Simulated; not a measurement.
Two free-standing sheets computed with an electronic-structure code: HfO2 (2H monolayer, relaxed with r2SCAN, a = 3.096 Å); TiGe2N4 (MoSi2N4-type monolayer, relaxed with r2SCAN, a = 3.047 Å). Levels count from the vacuum; they are Kohn-Sham or hybrid levels of free sheets, without interface dipoles, strain from stacking or quasiparticle shifts. Computed values alone, no measurements; non-magnetic cells, some hypothetical.

```json
{"level": "PBE", "HfO2 valence top (eV)": "-8.13", "HfO2 conduction bottom (eV)": "-6.07", "TiGe2N4 valence top (eV)": "-6.05", "TiGe2N4 conduction bottom (eV)": "-5.24"}
{"level": "r2SCAN", "HfO2 valence top (eV)": "-8.55", "HfO2 conduction bottom (eV)": "-6.06", "TiGe2N4 valence top (eV)": "-6.37", "TiGe2N4 conduction bottom (eV)": "-5.26"}
{"level": "HSE06", "HfO2 valence top (eV)": "-9.38", "HfO2 conduction bottom (eV)": "-5.83", "TiGe2N4 valence top (eV)": "-6.88", "TiGe2N4 conduction bottom (eV)": "-5.03"}
{"level": "PBE0", "HfO2 valence top (eV)": "-9.79", "HfO2 conduction bottom (eV)": "-5.47", "TiGe2N4 valence top (eV)": "-7.25", "TiGe2N4 conduction bottom (eV)": "-4.69"}
```

Work out the band offsets of the pair with HSE06.
Valence offset: -6.88 − (-9.38) = 2.50 eV, with TiGe2N4 on top. Conduction offset: |-5.83 − (-5.03)| = 0.80 eV, with HfO2 lower.

Which type of alignment is that, and where do carriers collect?
Type II: holes collect in TiGe2N4 and electrons in HfO2, across an interlayer gap of -5.83 − (-6.88) = 1.05 eV. The levels disagree: PBE type III, r2SCAN type II, HSE06 type II, PBE0 type II.

What is the lattice mismatch?
(3.047 − 3.096)/3.096 = -1.6 %, so a stack forms a moiré pattern or strains both layers.

Do the edges of TiGe2N4 straddle the water redox levels at pH 0, −4.44 and −5.67 eV?
The conduction bottom, -5.03 eV, lies 0.59 eV below H⁺/H₂, and the valence top, -6.88 eV, 1.21 eV below O₂/H₂O: no.

Spin-orbit coupling is left out, which matters wherever the heavy atoms make up the band edges.

Where an edge lies off the special points, it is a point of the mesh or the k point where a search put PBE's edge or least direct gap, reused for the other functionals, whose own edges may lie a little apart; PBE's own value is read along its path and can be a few hundredths of an eV high.

The meshes of the hybrids are coarse, so their gaps aren't converged to the digits shown.

Cost: 12 timed runs behind this (inputs of 3 to 7 atoms) took 5.7 s to 1.7 min of wall time each (median 17 s), on 2 to 4 threads of AMD EPYC 7R13 (Zen 3) or Arm Neoverse V2, plus one NVIDIA H100 GPU for 4 of the runs. For example: PBE band structure (2 runs), 5.7 to 7.1 s each on 2 to 4 threads; PBE relaxation (2 runs), 9 to 30 s each on 2 to 4 threads, plus one NVIDIA H100 GPU for one of the runs; r2SCAN relaxation (2 runs), 7.5 to 39 s each on 2 to 4 threads, plus one NVIDIA H100 GPU for one of the runs; PBE0 single point (2 runs), 23 s to 1.7 min each on 2 to 4 threads, plus one NVIDIA H100 GPU for one of the runs. Each time covers all that its run computed. The hosts were shared, so the times are rough. The program was a development build.
